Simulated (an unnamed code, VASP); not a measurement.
Two plane-wave programs on BeS

```
CELL_PARAMETERS angstrom
3.40658 0.00000 0.00000
-1.70329 2.95018 0.00000
0.00000 0.00000 4.98356
ATOMIC_POSITIONS crystal
Be 0.00000 0.00000 0.00000
Be 0.00000 0.00000 0.50000
S 0.33333 0.66667 0.25000
S 0.66667 0.33333 0.75000
```

Change from the starting cell: species swapped into the NiSe type (P6_3/mmc, No. 194).

Alike in both runs: task relaxation of cell and atoms; functional PBE; k mesh 9 × 9 × 6; occupations gaussian, width 0.02 eV; no spin polarisation.

|  | VASP | unnamed code |
| --- | --- | --- |
| version | VASP 6.6.1 | unnamed code |
| potentials or method | VASP PAW PBE potentials, release 64 (Be, S) | scalar-relativistic, plane waves, PAW |
| plane-wave cutoff (eV) | 600 | 420 |
| valence electrons in the cell | 16 | 16 |

```tsv
	VASP	unnamed code	unnamed code less VASP
gap on the k mesh at the Fermi level, each at its own relaxed structure (eV)	1.45	1.44	-0.001
relaxed volume (Å³/atom)	12.37	12.38	+0.005
relaxed cell length with the largest relative difference (Å)	5.243	5.247	+0.0039
energy change over the relaxation (meV/atom)	-33	-33	-0.1
```

Caveats: an odd mesh through Γ misses points on the zone boundary, where band edges often lie.

How long it took:

|  | VASP | unnamed code |
| --- | --- | --- |
| wall time | not given | 11 s |
| run on | 1 core | 1 thread |
| processor | Intel Xeon Platinum 8488C (Sapphire Rapids) | Arm Neoverse V1 |
| launch command | `mpirun -np 1 vasp_std > vasp.out` | `dft run input.yaml --threads 1 --pin off --max-ram 2048MiB --backend cpu --events-out ev --progress --plain --runs-dir out` |

Each time is that of a single run on a host shared with other jobs, which can slow it. The unnamed code's time covers its whole relaxation, of 5 steps. The unnamed code was a development build.
